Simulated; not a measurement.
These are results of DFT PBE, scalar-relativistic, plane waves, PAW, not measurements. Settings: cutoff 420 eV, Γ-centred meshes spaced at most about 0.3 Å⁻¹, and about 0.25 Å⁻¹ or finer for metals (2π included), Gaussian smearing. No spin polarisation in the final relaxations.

All energies are static (0 K, no zero-point motion).

Compare these two cells of Ba₂TaC₂, each relaxed at this level.

1.

```
CELL_PARAMETERS angstrom
3.45005 0.00000 0.00000
-1.72502 2.98783 0.00000
0.00000 0.00000 10.83141
ATOMIC_POSITIONS crystal
Ba 0.66667 0.33333 0.77292
Ba 0.33333 0.66667 0.22708
Ta 0.00000 0.00000 0.50000
C 0.66667 0.33333 0.39326
C 0.33333 0.66667 0.60674
```

2.

```
CELL_PARAMETERS angstrom
3.62319 0.00000 0.00000
-1.81159 3.13777 0.00000
0.00000 0.00000 10.24214
ATOMIC_POSITIONS crystal
Ba 0.66667 0.33333 0.27313
Ba 0.66667 0.33333 0.72687
Ta 0.00000 0.00000 0.00000
C 0.33333 0.66667 0.07933
C 0.33333 0.66667 0.92067
```

Question: Which form is favoured at zero pressure, and by what margin per atom?

Answer: Cell 2 is lower, by 118 meV/atom. Cell 1 has space group P-3m1 (No. 164), 22.3 Å³/atom and no gap on its mesh; cell 2 has space group P-6m2 (No. 187), 23.3 Å³/atom and no gap. Cell 2 holds C–C pairs (shortest 1.62 Å); in cell 1 the shortest C–C distance is 3.05 Å. The lower one is the more open, so pressure narrows the difference. Even the lower one lies +0.14 eV/atom against the reference forms of the elements (uncorrected), so neither is stable at this level. In cell 1, around Ba lie 3 C at 2.68 Å, 6 Ba at 3.45 Å and 3 Ta at 3.56 Å; Ta is surrounded by 6 C at 2.30 Å, 6 Ta at 3.45 Å and 6 Ba at 3.56 Å; C is surrounded by 3 Ta at 2.30 Å and 3 Ba at 2.68 Å. In cell 2, around Ba lie 3 C at 2.88 Å and 3 Ta at 3.49 Å; around Ta lie 6 C at 2.24 Å and 6 Ba at 3.49 Å; around C lie 1 C at 1.62 Å, 3 Ta at 2.24 Å and 3 Ba at 2.88 Å. Both come from invented guesses.

These runs have no spin–orbit coupling, which can matter for Ta. A magnetic state wasn't ruled out in cells without spin, among them P-3m1, P-6m2. Cells relaxed within their symmetry can be saddle points.

Of two of the runs behind this (PBE cell relaxation; inputs of 5 atoms), the shorter took 2.2 min of wall time and the longer 3.6 min, on one thread of Arm Neoverse N1. Launch command: `dft run input.yaml --threads 1 --pin off --max-ram 2560MiB --backend cpu --events-out ev --progress --plain --runs-dir out`. The hosts were shared, so the times are rough. The program was a development build.
